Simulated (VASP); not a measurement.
# GaSb (Imm2) in VASP: further runs

The runs below take GaSb through single point, with PBEsol.

Everything below comes from runs of VASP 6.6.1. Logs are shortened: lines on timing, memory, paths and dates and some standing lists are left out, and cuts for length are marked.

## 1. The crystal as given

Symmetry: Imm2, No. 44, orthorhombic system. The conventional cell has a = 4.278 Å, b = 4.347 Å, c = 6.050 Å, α = 90.00°, β = 90.00°, γ = 90.00°. Ga (site symmetry mm2) has 4 Sb at 2.63 to 2.64 Å as nearest neighbours. Sb (site symmetry mm2) is surrounded by 4 Ga at 2.63 to 2.64 Å.

The cell was built by a generator and isn't the measured one.

## 2. Single point, PBEsol

Contents of INCAR:

```
ALGO = Fast
EDIFF = 1E-7
ENCUT = 520
GGA = PS
ISIF = 2
ISMEAR = 0
LASPH = T
LCHARG = T
LELF = T
LREAL = F
LVHAR = T
LWAVE = F
NBANDS = 16
NELM = 100
PREC = Accurate
SIGMA = 0.01
```

Contents of KPOINTS:

```
k-points
0
Gamma
  10 10 10
```

Contents of POSCAR:

```
GaSb
1.0
    0.0244453635      3.0495590992      3.0251137357
    3.0495590992      0.0244453635      3.0251137357
    3.0740044627      3.0740044627      0.0000000000
Ga Sb
1 1
Direct
    0.0012324476      0.0012324476     -0.0012324476
    0.2487675524      0.2487675524      0.2512324476
```

Potentials or basis: VASP PAW PBE potentials, release 64 (Ga_d, Sb).

Run with:

```console
> cat potpaw_PBE.64/Ga_d/POTCAR potpaw_PBE.64/Sb/POTCAR > POTCAR
> mpirun -np 1 vasp_std > vasp.out
```

OUTCAR:

```text
EDIFF = 1E-7
   ENCUT = 520
   GGA = PS
   ISIF = 2
   ISMEAR = 0
   LASPH = T
   LREAL = F
   NELM = 100
   PREC = Accurate

 ion  position               nearest neighbor table
   1  0.001  0.001  0.999-   2 2.63   2 2.63   2 2.64   2 2.64
   2  0.249  0.249  0.251-   1 2.63   1 2.63   1 2.64   1 2.64

  LATTYP: Found a body centered orthorhombic cell.
 ALAT       =     4.2781568727
 B/A-ratio  =     1.0161616161
 C/A-ratio  =     1.4142135624

  Lattice vectors:

 A1 = (   3.0495590992,   0.0244453635,  -3.0251137357)
 A2 = (  -3.0495590992,  -0.0244453635,  -3.0251137357)
 A3 = (   0.0244453635,   3.0495590992,   3.0251137357)

Analysis of symmetry for initial positions (statically):
=====================================================================
 Subroutine PRICEL returns:
 Original cell was already a primitive cell.

 Routine SETGRP: Setting up the symmetry group for a
 body centered orthorhombic supercell.

 Subroutine GETGRP returns: Found  4 space group operations
 (whereof  4 operations were pure point group operations)
 out of a pool of  8 trial point group operations.

The static configuration has the point symmetry C_2v.

Analysis of symmetry for dynamics (positions and initial velocities):
=====================================================================
 Subroutine PRICEL returns:
 Original cell was already a primitive cell.

 Routine SETGRP: Setting up the symmetry group for a
 body centered orthorhombic supercell.

 Subroutine GETGRP returns: Found  4 space group operations
 (whereof  4 operations were pure point group operations)
 out of a pool of  8 trial point group operations.

The dynamic configuration has the point symmetry C_2v.

 Subroutine INISYM returns: Found  4 space group operations
 (whereof  4 operations are pure point group operations),
 and found     1 'primitive' translations

----------------------------------------------------------------------------------------

                                     Primitive cell

  volume of cell :      56.2624

  direct lattice vectors                    reciprocal lattice vectors
     0.024445364  3.049559099  3.025113736    -0.165283042  0.165283042  0.165283042
     3.049559099  0.024445364  3.025113736     0.165283042 -0.165283042  0.165283042
     3.074004463  3.074004463  0.000000000     0.162654286  0.162654286 -0.165283042

  length of vectors
     4.295546693  4.295546693  4.347298802     0.286278626  0.286278626  0.283251332

  position of ions in fractional coordinates (direct lattice)
     0.001232448  0.001232448  0.998767552
     0.248767552  0.248767552  0.251232448

  ion indices of the primitive-cell ions
   primitive index   ion index
                 1           1
                 2           2

----------------------------------------------------------------------------------------

 KPOINTS: k-points

Automatic generation of k-mesh.
 Grid dimensions read from file:
 generate k-points for:   10   10   10

 Generating k-lattice:

  Cartesian coordinates                     Fractional coordinates (reciprocal lattice)
    -0.016528304  0.016528304  0.016528304     0.100000000 -0.000000000  0.000000000
     0.016528304 -0.016528304  0.016528304    -0.000000000  0.100000000  0.000000000
     0.016265429  0.016265429 -0.016528304    -0.000000000 -0.000000000  0.100000000

  Length of vectors
     0.028627863  0.028627863  0.028325133

  Shift w.r.t. Gamma in fractional coordinates (k-lattice)
     0.000000000  0.000000000  0.000000000

 Subroutine IBZKPT returns following result:
 ===========================================

 Found    171 irreducible k-points:

 Following reciprocal coordinates:
            Coordinates               Weight
  0.000000  0.000000  0.000000      1.000000
  0.100000 -0.000000  0.000000      4.000000
  0.200000 -0.000000  0.000000      4.000000
  0.300000  0.000000  0.000000      4.000000
  0.400000  0.000000  0.000000      4.000000
  0.500000 -0.000000  0.000000      2.000000
[... 16 lines left out ...]
  0.300000  0.300000  0.000000      2.000000
  0.400000  0.300000  0.000000      4.000000
 [... further k-points ...]
   k-points           NKPTS =    171   k-points in BZ     NKDIM =    171   number of bands    NBANDS=     16
   number of dos      NEDOS =    301   number of ions     NIONS =      2
   total plane-waves  NPLWV =  32768
   dimension x,y,z NGX =    32 NGY =   32 NGZ =   32
   dimension x,y,z NGXF=    64 NGYF=   64 NGZF=   64
   ions per type =               1   1
   NGX,Y,Z   is equivalent  to a cutoff of  12.38, 12.38, 12.24 a.u.
   NGXF,Y,Z  is equivalent  to a cutoff of  24.77, 24.77, 24.47 a.u.
 SYSTEM =  unknown system
   PREC   = accura    normal or accurate (medium, high low for compatibility)
   ISTART =      0    job   : 0-new  1-cont  2-samecut
   ICHARG =      2    charge: 1-file 2-atom 10-const
   ISPIN  =      1    spin polarized calculation?
   LNONCOLLINEAR =      F non collinear calculations
   LSORBIT =      F    spin-orbit coupling
   LASPH  =      T    aspherical Exc in radial PAW
   ENCUT  =  520.0 eV  38.22 Ry    6.18 a.u.   7.99  7.99  8.08*2*pi/ulx,y,z
   NELM   =    100;   NELMIN=  2; NELMDL= -5     # of ELM steps
   EDIFF  = 0.1E-06   stopping-criterion for ELM
   LREAL  =      F    real-space projection
   EDIFFG = 0.1E-05   stopping-criterion for IOM
   NSW    =      0    number of steps for IOM
   IBRION =     -1    ionic relax: 0-MD 1-quasi-New 2-CG
   NFREE  =      0    steps in history (QN), initial steepest desc. (CG)
   ISIF   =      2    stress and relaxation
   ISYM   =      2    0-nonsym 1-usesym 2-fastsym
   POTIM  = 0.5000    time-step for ionic-motion
   TEBEG  =    0.0;   TEEND  =   0.0 temperature during run
   PSTRESS=    0.0 pullay stress
   NELECT =      18.0000    total number of electrons
   NUPDOWN=      -1.0000    fix difference up-down
   EMIN   =  10.00;   EMAX   =-10.00  energy-range for DOS
   EFERMI =   0.00;   METHOD = LEGACY
   ISMEAR =     0;   SIGMA  =   0.01  broadening in eV -4-tet -1-fermi 0-gaus
   EFERMI_NEDOS =   21; number of points for ismear=-14 and -15
   IALGO  =     68    algorithm
   IMIX   =      4    mixing-type and parameters
     AMIX     =   0.40;   BMIX     =  1.00
     AMIX_MAG =   1.60;   BMIX_MAG =  1.00
  volume/ion in A,a.u.               =      28.13       189.84
  Fermi-wavevector in a.u.,A,eV,Ry     =   1.119678  2.115884 17.057327  1.253678
  Thomas-Fermi vector in A             =   2.256319
   LORBIT       =      0    0 simple, 1 ext, 2 COOP (PROOUT), +10 PAW based schemes
   GGA     = PS    functional components
   LHFCALC =     F    Hartree Fock is set to
   AEXX    =    0.0000 exact exchange contribution
   IVDW    =     0    specifies the selected vdW correction
   LEPSILON=     F    determine dielectric tensor
   LRPA    =     F    only Hartree local field effects (RPA)
 non-spin polarized calculation
 RMM-DIIS sequential band-by-band and
 Gauss-broadening in eV      SIGMA  =   0.01
  energy-cutoff  :      520.00
  volume of cell :       56.26
 maximum number of plane-waves:      1536
   NGX = 15   NGY = 15   NGZ = 17

 number of electron      17.9999989 magnetization

 Free energy of the ion-electron system (eV)
  ---------------------------------------------------
  ext. energy  EPLUGINS =         0.00000000
  ---------------------------------------------------
  free energy    TOTEN  =        -8.14903079 eV

  energy without entropy =       -8.14903079  energy(sigma->0) =       -8.14903079

 E-fermi :   4.9973     XC(G=0):  -9.3427

 val. band max:        4.9604998420   @ k =   0.0000   0.0000   0.0000
 cond. band min:       5.0340898662   @ k =   0.0000   0.0000   0.0000
 fundamental gap:      0.0735900242
 Fermi energy:         4.9972941847

 k-point     1 :       0.0000    0.0000    0.0000
  band No.  band energies     occupation
      1     -10.1236      2.00000
      2     -10.1232      2.00000
      3     -10.1224      2.00000
      4     -10.0705      2.00000
      5     -10.0696      2.00000
      6      -6.7163      2.00000
[... 8 lines left out ...]
     15      13.4789      0.00000
     16      13.6095      0.00000

 k-point     2 :       0.1000   -0.0000    0.0000
  band No.  band energies     occupation
      1     -10.1262      2.00000
      2     -10.1223      2.00000
      3     -10.1213      2.00000
      4     -10.0706      2.00000
      5     -10.0697      2.00000
      6      -6.6095      2.00000
[... 8 lines left out ...]
     15      12.7661      0.00000
     16      12.9067      0.00000

 k-point     3 :       0.2000   -0.0000    0.0000
  band No.  band energies     occupation
      1     -10.1343      2.00000
      2     -10.1190      2.00000
      3     -10.1182      2.00000
      4     -10.0708      2.00000
      5     -10.0700      2.00000
      6      -6.2983      2.00000
[... 8 lines left out ...]
     15      12.3168      0.00000
     16      12.4682      0.00000

 k-point     4 :       0.3000    0.0000    0.0000
  band No.  band energies     occupation
      1     -10.1441      2.00000
      2     -10.1153      2.00000
      3     -10.1147      2.00000
      4     -10.0706      2.00000
      5     -10.0700      2.00000
      6      -5.8194      2.00000
[... 8 lines left out ...]
     15      12.6434      0.00000
     16      12.7986      0.00000
[... 324 lines left out ...]
 k-point    22 :      -0.2000    0.2000    0.0000
  band No.  band energies     occupation
      1     -10.1479      2.00000
      2     -10.1137      2.00000
      3     -10.1115      2.00000
      4     -10.0718      2.00000
      5     -10.0700      2.00000
      6      -5.6481      2.00000
[... 8 lines left out ...]
     15      13.8221      0.00000
     16      14.3825      0.00000

 k-point    23 :       0.3000    0.3000    0.0000
  band No.  band energies     occupation
      1     -10.1565      2.00000
      2     -10.1064      2.00000
      3     -10.1059      2.00000
      4     -10.0788      2.00000
      5     -10.0665      2.00000
      6      -5.4950      2.00000
[... 8 lines left out ...]
     15      14.6576      0.00000
     16      14.9549      0.00000

 k-point    24 :       0.4000    0.3000    0.0000
  band No.  band energies     occupation
      1     -10.1622      2.00000
      2     -10.1037      2.00000
      3     -10.1025      2.00000
      4     -10.0799      2.00000
      5     -10.0662      2.00000
      6      -5.0504      2.00000
[... 8 lines left out ...]
     15      15.2605      0.00000
     16      15.4177      0.00000

 [... further k-points ...]

------------------------ aborting loop because EDIFF is reached ----------------------------------------

  FORCE on cell =-STRESS in cart. coord.  units (eV):
  Direction    XX          YY          ZZ          XY          YZ          ZX
  --------------------------------------------------------------------------------------
  -------------------------------------------------------------------------------------
  Total        0.2487760      0.2487760      0.3665880     -0.2222632      0.0000000      0.0000000
  in kB        7.0843692      7.0843692     10.4392880     -6.3293667      0.0000000      0.0000000
  external PRESSURE =       8.2026754 kB  Pullay stress =       0.0000000 kB

 VOLUME and BASIS-vectors are now :
 -----------------------------------------------------------------------------
  energy-cutoff  :      520.00
  volume of cell :       56.26
      direct lattice vectors                 reciprocal lattice vectors
     0.024445364  3.049559099  3.025113736    -0.165283042  0.165283042  0.165283042
     3.049559099  0.024445364  3.025113736     0.165283042 -0.165283042  0.165283042
     3.074004463  3.074004463  0.000000000     0.162654286  0.162654286 -0.165283042

 POSITION                                       TOTAL-FORCE (eV/Angst)
 -----------------------------------------------------------------------------------
      3.07400      3.07400      0.00746         0.000000      0.000000     -0.001702
      1.53700      1.53700      1.50510        -0.000000     -0.000000      0.001702
 -----------------------------------------------------------------------------------
    total drift:                                0.000001      0.000001      0.001383

  FREE ENERGIE OF THE ION-ELECTRON SYSTEM (eV)
  ---------------------------------------------------
  free  energy   TOTEN  =        -8.1490307863 eV

  energy  without entropy=       -8.1490307863  energy(sigma->0) =       -8.14903079
```

Run time: 70 s. Hardware: 1 thread of Intel Xeon Platinum 8488C (Sapphire Rapids), shared host; peak memory 0.3 GiB.

What came out:

- Free energy: -8.1490 eV
- Pressure: 0.8 GPa
- Band gap on the k mesh: 0.07 eV, direct

Levels at points of the mesh, in eV from the valence-band top:
| k point | band 5 | band 6 | band 7 | band 8 | band 9 | band 10 | band 11 | band 12 | band 13 | band 14 |
| --- | --- | --- | --- | --- | --- | --- | --- | --- | --- | --- |
| (0.00, 0.00, 0.00) | -15.03 | -11.68 | -0.13 | -0.04 | 0.00 | 0.07 | 2.64 | 2.69 | 2.78 | 5.60 |
| (0.50, 0.00, 0.00) | -15.03 | -9.97 | -6.52 | -1.33 | -1.22 | 0.26 | 3.59 | 3.68 | 6.22 | 9.34 |
| (0.50, 0.50, 0.00) | -15.03 | -9.13 | -6.94 | -2.82 | -2.64 | 0.69 | 1.08 | 8.69 | 8.78 | 10.09 |
| (0.00, 0.00, 0.50) | -15.03 | -10.03 | -6.55 | -1.20 | -1.19 | 0.41 | 3.69 | 3.70 | 6.30 | 9.20 |
| (0.50, 0.00, 0.50) | -15.03 | -9.15 | -6.98 | -2.69 | -2.68 | 0.79 | 1.09 | 8.70 | 8.71 | 10.07 |

Caveat: the PAW data sets were made with another functional, which shifts forces and pressure a little; spin-orbit coupling is left out, which moves the levels of the heavy elements.

## 3. Single point, PBEsol

Contents of INCAR:

```
PREC = Accurate
ENCUT = 520
EDIFF = 1E-6
ISMEAR = 0
SIGMA = 0.01
LREAL = F
LASPH = T
NELM = 100
ALGO = Fast
ISIF = 2
LWAVE = F
LCHARG = T
GGA = PS
LELF = T
LVHAR = T
NBANDS = 16
```

Contents of KPOINTS:

```
regular mesh
0
Gamma
  10 10 10
```

POSCAR is that of step 2.

Potentials or basis: VASP PAW PBE potentials, release 64 (Ga_d, Sb).

Run with:

```console
> cat potpaw_PBE.64/Ga_d/POTCAR potpaw_PBE.64/Sb/POTCAR > POTCAR
> mpirun -np 1 vasp_std > vasp.out
```

Run time: 64 s. Hardware: 1 thread of Intel Xeon Platinum 8488C (Sapphire Rapids), shared host; peak memory 0.3 GiB.

It converged, with:

```
Free energy            : -8.1490 eV
Pressure               : 0.9 GPa
Band gap on the k mesh : 0.07 eV, direct
```

Stress tensor (GPa, compression positive):
```
 0.75 -0.63  0.00
-0.63  0.75  0.00
 0.00  0.00  1.08
```

Levels at points of the mesh, in eV from the valence-band top:
| k point | band 6 | band 7 | band 8 | band 9 | band 10 | band 11 | band 12 | band 13 |
| --- | --- | --- | --- | --- | --- | --- | --- | --- |
| (0.00, 0.00, 0.00) | -11.68 | -0.13 | -0.04 | 0.00 | 0.07 | 2.64 | 2.69 | 2.78 |
| (0.50, 0.00, 0.00) | -9.97 | -6.52 | -1.33 | -1.22 | 0.26 | 3.59 | 3.68 | 6.22 |
| (0.50, 0.50, 0.00) | -9.13 | -6.94 | -2.82 | -2.64 | 0.69 | 1.08 | 8.69 | 8.78 |
| (0.00, 0.00, 0.50) | -10.03 | -6.55 | -1.20 | -1.19 | 0.41 | 3.69 | 3.70 | 6.30 |
| (0.50, 0.00, 0.50) | -9.15 | -6.98 | -2.69 | -2.68 | 0.79 | 1.09 | 8.70 | 8.71 |

Caveat: the PAW data sets were made with another functional, which shifts forces and pressure a little; spin-orbit coupling is left out, which moves the levels of the heavy elements. A k mesh can miss the band edges.
